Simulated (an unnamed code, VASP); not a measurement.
**Co in VASP and in the unnamed code**

File INCAR:

```
  ALGO = Normal
  EDIFF = 1E-6
  ENCUT = 520
  GGA = PS
  ISIF = 2
  ISMEAR = -1
  LASPH = T
  LCHARG = F
  LREAL = F
  LWAVE = F
  NBANDS = 10
  NELM = 80
  PREC = Accurate
  SIGMA = 0.1
```

The input KPOINTS:

```
k-points
0
Gamma
  16 16 16
```

POSCAR

```
Co
1.0
    2.2794507408      0.0000000000      0.0000000000
    0.0000000000      2.2794507408      0.0000000000
    0.0000000000      0.0000000000      2.2794507408
Co
1
Direct
    0.0000000000      0.0000000000      0.0000000000
```

Input for the unnamed code:

```yaml
crystal:
  lattice:
    - [2.2794507408, 0.0, 0.0]
    - [0.0, 2.2794507408, 0.0]
    - [0.0, 0.0, 2.2794507408]
  atoms:
    - { symbol: Co, position: [0.0, 0.0, 0.0] }
hamiltonian:
  xc: pbesol
  pseudopotentials:
    kind: paw
    paw:
      Co: "pseudopotentials/Co.paw"
basis:
  ecutwfc: 420
  fft_grid_basis: typed
kpoints:
  mp_grid: { grid: [16, 16, 16], shift: [0, 0, 0] }
magnetization:
  spin_polarized: false
scf:
  occupations: { method: fermi_dirac, width: 0.1 }
  lower_state_search: "off"
output:
  stress: true
```

Alike in both runs: task single point; functional PBEsol; k mesh 16 × 16 × 16; occupations fermi-dirac, width 0.1 eV; no spin polarisation.

|  | VASP | unnamed code |
| --- | --- | --- |
| version | VASP 6.6.1 | unnamed code |
| potentials or method | VASP PAW PBE potentials, release 64 (Co) | plane waves (420 eV) with PAW, scalar-relativistic |
| plane-wave cutoff (eV) | 520 | 420 |
| valence electrons in the cell | 9 | 17 |

|  | VASP | unnamed code | unnamed code less VASP |
| --- | --- | --- | --- |
| pressure (GPa) | -8.1 | -7.4 | +0.73 |

The functional is the same, so the differences come from potentials, cutoffs and numerics. The two sets of potentials don't hold the same shells in valence. The unnamed code warned: «pseudo_functional_mismatch».

Caveats: the PAW data sets were made with another functional, which shifts forces and pressure a little (VASP); the run has no spin polarisation. Spin polarisation is off, so any magnetic state and its effect on volume and gap are missing.
